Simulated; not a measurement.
**Structure optimisation: lutetium, simple cubic**

Computed with DFT, PBE, plane waves (420 eV) with PAW, scalar-relativistic.

k-point mesh 10×10×10, Fermi-Dirac smearing 0.1 eV, no spin polarisation. Cell and atoms relax.

Starting structure:

```yaml
crystal:
  lattice:
    - [3.1700357483, 0.0, 0.0]
    - [0.0, 3.1700357483, 0.0]
    - [0.0, 0.0, 3.1700357483]
  atoms:
    - { symbol: Lu, position: [0.0, 0.0, 0.0] }
hamiltonian:
  xc: pbe
  pseudopotentials:
    kind: paw
    paw:
      Lu: "pseudopotentials/Lu.paw"
basis:
  ecutwfc: 420
  fft_grid_basis: typed
kpoints:
  mp_grid: { grid: [10, 10, 10], shift: [0, 0, 0] }
magnetization:
  spin_polarized: false
scf:
  occupations: { method: fermi_dirac, width: 0.1 }
relax:
  max_steps: 60
  f_tol: 0.01
  cell: {}
output:
  write_density: true
  write_potential: true
  elf: true
  volumetric_format: npy
```

Question: The pressure at the start is 1.0 GPa. By how much does the volume change?

Answer: From 31.86 to 32.99 Å³ per atom, 3.6 %. The final cell has a = 3.207 Å.

Question: How much energy does the relaxation gain?

Answer: 3.7 meV per atom.

Path of the relaxation (the plane waves are chosen anew near the end, which can shift the energy a little):

```json
{"step": "0", "E − E(final) (meV/atom)": "3.66", "V (Å³/atom)": "31.856", "P (GPa)": "1.04", "max force (eV/Å)": "0.000"}
{"step": "1", "E − E(final) (meV/atom)": "0.41", "V (Å³/atom)": "32.749", "P (GPa)": "0.22", "max force (eV/Å)": "0.000"}
{"step": "2", "E − E(final) (meV/atom)": "0.29", "V (Å³/atom)": "32.991", "P (GPa)": "0.01", "max force (eV/Å)": "0.000"}
{"step": "3", "E − E(final) (meV/atom)": "0.00", "V (Å³/atom)": "32.991", "P (GPa)": "0.02", "max force (eV/Å)": "0.000"}
```

Timing: the PBE relaxation behind this took 9 s on one thread of Intel Xeon Platinum 8259CL (Skylake/Cascade Lake). Command: `dft run input.yaml --threads 1 --pin off --max-ram 3584MiB --backend cpu --events-out ev --progress --plain --runs-dir out`. The host was shared with other jobs. The program was a development build.
